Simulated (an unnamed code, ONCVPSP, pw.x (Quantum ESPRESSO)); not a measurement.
**tungsten (W): does the ONCV potential hold in the solid?**

tungsten, optimised norm-conserving Vanderbilt (ONCV), made with ONCVPSP 4.0.1.1 (patched build) (PBEsol, scalar-relativistic). Core [Kr] 4d10 4f14, reference 5s2 5p6 5d4 6s2. Waves: 5s+6s: rc 1.70 bohr, ncon 4, nbas 8, qcut 7.3 1/bohr, 3 projectors, debl 1.5 Ha; 5p: rc 1.85 bohr, ncon 4, nbas 7, qcut 7.4 1/bohr, 1 projector; 5d: rc 2.50 bohr, ncon 5, nbas 10, qcut 6.9 1/bohr, 2 projectors, debl 2.6 Ha; f scattering state at 0.29 Ha: rc 2.25 bohr, ncon 3, nbas 7, qcut 4.2 1/bohr, 1 projector. Local part: polynomial inside 1.55 bohr (lpopt 5, dvloc0 1 Ha). Core correction: Teter function, fcfact 5.5, rcfact 1.3.

Atomic tests: cutoffs needed: 19 Ha and 23 Ha (the cutoffs (Ha) at which the residual kinetic energy of the hardest occupied pseudo-wave falls to 1 and 0.1 mHa per electron); ghost test: no bound ghost flagged; GHOST(+) flagged for s at 413.6 eV; largest excitation error: -14 meV (all-electron minus pseudo) for 5s2 5p6 5d3 6s0, out of 4 test configurations.

Crystal test: diamond W in pw.x 7.5, no spin, 8³ k-points, Fermi–Dirac smearing 0.01 Ry, cutoffs 55/220 Ry. The lattice is a test structure that the element need not adopt, and mesh and smearing are coarse.

pw.x input:

```
&control
  calculation='scf', prefix='x', pseudo_dir='./', outdir='./tmp', tstress=.true., disk_io='low'
/
&system
  ibrav=0, nat=2, ntyp=1, ecutwfc=55, ecutrho=220, nbnd=23,
  occupations='smearing', smearing='fd', degauss=0.01
/
&electrons
  conv_thr=1e-09, mixing_beta=0.4, electron_maxstep=70
/
ATOMIC_SPECIES
W 1.0 W.UPF
CELL_PARAMETERS angstrom
  0.00000000 2.88108980 2.88108980
  2.88108980 0.00000000 2.88108980
  2.88108980 2.88108980 0.00000000
ATOMIC_POSITIONS crystal
W 0.0000 0.0000 0.0000
W 0.2500 0.2500 0.2500
K_POINTS automatic
8 8 8 0 0 0
```

```bash
pw.x < W.scf.in > W.scf.out
```

Question: How does the run end?

Answer: It converges; the pressure is -0.15 GPa against -0.12 GPa from all-electron LAPW. The largest radius (2.50 bohr) exceeds half the bond length (2.36 bohr), so the spheres overlap, which is one possible source of error among others. The log shows:

```
     number of Kohn-Sham states=           23
     kinetic-energy cutoff     =      55.0000  Ry
     charge density cutoff     =     220.0000  Ry
     scf convergence threshold =      1.0E-09
     Exchange-correlation= PBESOL
     number of k points=    29  Fermi-Dirac smearing, width (Ry)=  0.0100
     iteration #  1     ecut=    55.00 Ry     beta= 0.40
     total energy              =    -301.69659993 Ry
     estimated scf accuracy    <       0.06278421 Ry
     iteration #  2     ecut=    55.00 Ry     beta= 0.40
     total energy              =    -301.69452295 Ry
     estimated scf accuracy    <       0.01362347 Ry
     iteration #  3     ecut=    55.00 Ry     beta= 0.40
     total energy              =    -301.69512889 Ry
     estimated scf accuracy    <       0.00067853 Ry
     iteration #  4     ecut=    55.00 Ry     beta= 0.40
     total energy              =    -301.69518399 Ry
     estimated scf accuracy    <       0.00003397 Ry
     iteration #  5     ecut=    55.00 Ry     beta= 0.40
     total energy              =    -301.69518639 Ry
     estimated scf accuracy    <       0.00000315 Ry
     iteration #  6     ecut=    55.00 Ry     beta= 0.40
     total energy              =    -301.69518696 Ry
     estimated scf accuracy    <       0.00000005 Ry
     iteration #  7     ecut=    55.00 Ry     beta= 0.40
     total energy              =    -301.69518696 Ry
     estimated scf accuracy    <       0.00000002 Ry
     iteration #  8     ecut=    55.00 Ry     beta= 0.40
     the Fermi energy is    12.7213 ev
!    total energy              =    -301.69518697 Ry
     estimated scf accuracy    <          2.3E-10 Ry
     smearing contrib. (-TS)   =      -0.01241628 Ry
     The total energy is F=E-TS. E is the sum of the following terms:
     one-electron contribution =    -104.10861075 Ry
     hartree contribution      =      59.68311273 Ry
     xc contribution           =     -63.33347691 Ry
     ewald contribution        =    -193.92379576 Ry
     convergence has been achieved in   8 iterations
          total   stress  (Ry/bohr**3)                   (kbar)     P=       -1.54
```

Run time: one of the runs behind this, made with ONCVPSP, needed 8.4 s on one thread of Arm Neoverse N1. Launch command: `oncvpsp.x < W.dat > W.out`. The machine was shared with other jobs, which can slow a run.
